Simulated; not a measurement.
Input and steps of a relaxation of cell and atoms on SiO2 placed in the structure of MoS2 (space group No. 160) (a plane-wave code, r2SCAN+rVV10). The starting cell comes from a relaxation with PBEsol.

```yaml
crystal:
  lattice:
    - [1.3017937703, 0.7515909837, 5.8006982932]
    - [-1.3017937703, 0.7515909837, 5.8006982932]
    - [0.0, -1.5031819674, 5.8006982932]
  atoms:
    - { symbol: Si, position: [0.9997784532, 0.9997784532, 0.9997784532] }
    - { symbol: O, position: [0.3952648055, 0.3952648055, 0.3952648055] }
    - { symbol: O, position: [0.2709577413, 0.2709577413, 0.2709577413] }
kpoints:
  mp_grid: { grid: [10, 10, 10] }
hamiltonian:
  xc: r2scan
  dispersion: rvv10
scf:
  occupations: { method: fermi_dirac, width: 0.03 }
relax:
  f_tol: 0.01
  cell: {}
  max_steps: 120
```

The trajectory has 11 recorded frames, each with positions in Å and forces in eV/Å. The last, and any step after a large change of cell, is solved on a basis re-selected at its cell; pressure is positive in compression.

Step 1: energy 0.0 meV/atom from step 1, largest force component 0.476 eV/Å, pressure -3.18 GPa
```xyz
3
Lattice="1.3018 0.7516 5.8007 -1.3018 0.7516 5.8007 0.0000 -1.5032 5.8007" Properties=species:S:1:pos:R:3:forces:R:3 pbc="T T T"
Si    0.0000    0.0000   17.3982    0.0000    0.0000    0.0000
O     0.0000    0.0000    6.8784    0.0000    0.0000   -0.4763
O     0.0000    0.0000    4.7152    0.0000    0.0000    0.4763
```

Step 2: energy -4.6 meV/atom from step 1, largest force component 0.013 eV/Å, pressure -2.27 GPa
```xyz
3
Lattice="1.3033 0.7525 5.6342 -1.3033 0.7525 5.6342 0.0000 -1.5049 5.6342" Properties=species:S:1:pos:R:3:forces:R:3 pbc="T T T"
Si    0.0000    0.0000   16.8988    0.0000    0.0000    0.0003
O     0.0000    0.0000    6.7018    0.0000    0.0000   -0.0127
O     0.0000    0.0000    4.5590    0.0000    0.0000    0.0125
```

Step 3: energy -10.0 meV/atom from step 1, largest force component 0.456 eV/Å, pressure +0.01 GPa
```xyz
3
Lattice="1.3009 0.7511 5.3483 -1.3009 0.7511 5.3483 0.0000 -1.5021 5.3483" Properties=species:S:1:pos:R:3:forces:R:3 pbc="T T T"
Si    0.0000    0.0000   16.0414    0.0000    0.0000    0.0007
O     0.0000    0.0000    6.4061    0.0000    0.0000    0.4557
O     0.0000    0.0000    4.2834    0.0000    0.0000   -0.4564
```

Step 4: energy -13.6 meV/atom from step 1, largest force component 0.770 eV/Å, pressure +2.78 GPa
```xyz
3
Lattice="1.2970 0.7488 5.0669 -1.2970 0.7488 5.0669 0.0000 -1.4977 5.0669" Properties=species:S:1:pos:R:3:forces:R:3 pbc="T T T"
Si    0.0000    0.0000   15.1973    0.0000    0.0000    0.0018
O     0.0000    0.0000    6.1181    0.0000    0.0000    0.7684
O     0.0000    0.0000    4.0089    0.0000    0.0000   -0.7702
```

Step 5: energy -17.0 meV/atom from step 1, largest force component 0.375 eV/Å, pressure +2.80 GPa
```xyz
3
Lattice="1.2934 0.7468 5.0149 -1.2934 0.7468 5.0149 0.0000 -1.4935 5.0149" Properties=species:S:1:pos:R:3:forces:R:3 pbc="T T T"
Si    0.0000    0.0000   15.0414    0.0000    0.0000    0.0012
O     0.0000    0.0000    6.0740    0.0000    0.0000    0.3737
O     0.0000    0.0000    3.9491    0.0000    0.0000   -0.3749
```

Step 6: energy -19.6 meV/atom from step 1, largest force component 0.019 eV/Å, pressure -0.28 GPa
```xyz
3
Lattice="1.2986 0.7498 4.8947 -1.2986 0.7498 4.8947 0.0000 -1.4995 4.8947" Properties=species:S:1:pos:R:3:forces:R:3 pbc="T T T"
Si    0.0000    0.0000   14.6811    0.0000    0.0000   -0.0018
O     0.0000    0.0000    5.9618    0.0000    0.0000   -0.0167
O     0.0000    0.0000    3.8210    0.0000    0.0000    0.0185
```

Step 7: energy -19.7 meV/atom from step 1, largest force component 0.001 eV/Å, pressure -0.11 GPa
```xyz
3
Lattice="1.2984 0.7497 4.8825 -1.2984 0.7497 4.8825 0.0000 -1.4993 4.8825" Properties=species:S:1:pos:R:3:forces:R:3 pbc="T T T"
Si    0.0000    0.0000   14.6443    0.0000    0.0000    0.0013
O     0.0000    0.0000    5.9492    0.0000    0.0000   -0.0006
O     0.0000    0.0000    3.8092    0.0000    0.0000   -0.0006
```

Step 8: energy -19.7 meV/atom from step 1, largest force component 0.001 eV/Å, pressure 0.00 GPa
```xyz
3
Lattice="1.2983 0.7496 4.8675 -1.2983 0.7496 4.8675 0.0000 -1.4991 4.8675" Properties=species:S:1:pos:R:3:forces:R:3 pbc="T T T"
Si    0.0000    0.0000   14.5994    0.0000    0.0000    0.0000
O     0.0000    0.0000    5.9341    0.0000    0.0000   -0.0011
O     0.0000    0.0000    3.7943    0.0000    0.0000    0.0012
```

Step 9: energy -18.5 meV/atom from step 1, largest force component 0.003 eV/Å, pressure +0.05 GPa
```xyz
3
Lattice="1.2983 0.7496 4.8675 -1.2983 0.7496 4.8675 0.0000 -1.4991 4.8675" Properties=species:S:1:pos:R:3:forces:R:3 pbc="T T T"
Si    0.0000    0.0000   14.5994    0.0000    0.0000   -0.0001
O     0.0000    0.0000    5.9341    0.0000    0.0000    0.0028
O     0.0000    0.0000    3.7943    0.0000    0.0000   -0.0028
```

Step 10: energy -18.5 meV/atom from step 1, largest force component 0.000 eV/Å, pressure 0.00 GPa
```xyz
3
Lattice="1.2984 0.7496 4.8680 -1.2984 0.7496 4.8680 0.0000 -1.4992 4.8680" Properties=species:S:1:pos:R:3:forces:R:3 pbc="T T T"
Si    0.0000    0.0000   14.6007    0.0000    0.0000    0.0000
O     0.0000    0.0000    5.9347    0.0000    0.0000    0.0001
O     0.0000    0.0000    3.7947    0.0000    0.0000   -0.0001
```

Step 11: energy -18.5 meV/atom from step 1, largest force component 0.000 eV/Å, pressure 0.00 GPa
```xyz
3
Lattice="1.2984 0.7496 4.8680 -1.2984 0.7496 4.8680 0.0000 -1.4992 4.8680" Properties=species:S:1:pos:R:3:forces:R:3 pbc="T T T"
Si    0.0000    0.0000   14.6007    0.0000    0.0000    0.0000
O     0.0000    0.0000    5.9347    0.0000    0.0000    0.0001
O     0.0000    0.0000    3.7947    0.0000    0.0000    0.0000
```

In 9 steps the volume changed by -16.5 %; between the first SCF and the last, each on a basis chosen for its cell, the energy fell by 18.5 meV an atom. At the end: the symmetry is R3m (No. 160, trigonal); a = 2.597 Å, c = 14.604 Å in the conventional setting, 9.48 Å³ an atom. Around Si lie 6 O at 1.84 Å; around O lie 3 Si at 1.84 Å.

Run as `dft run input.yaml --threads 2 --pin off --max-ram 2211MiB --backend cpu --events-out ev --progress --plain --runs-dir out`. Wall time 77 s on 2 threads of Arm Neoverse V2 (shared host), load about 0.6 per core; peak host memory 0.51 GiB.

Values at 0 K without nuclear motion; spin polarisation is off, and the phase may be a hypothetical one.
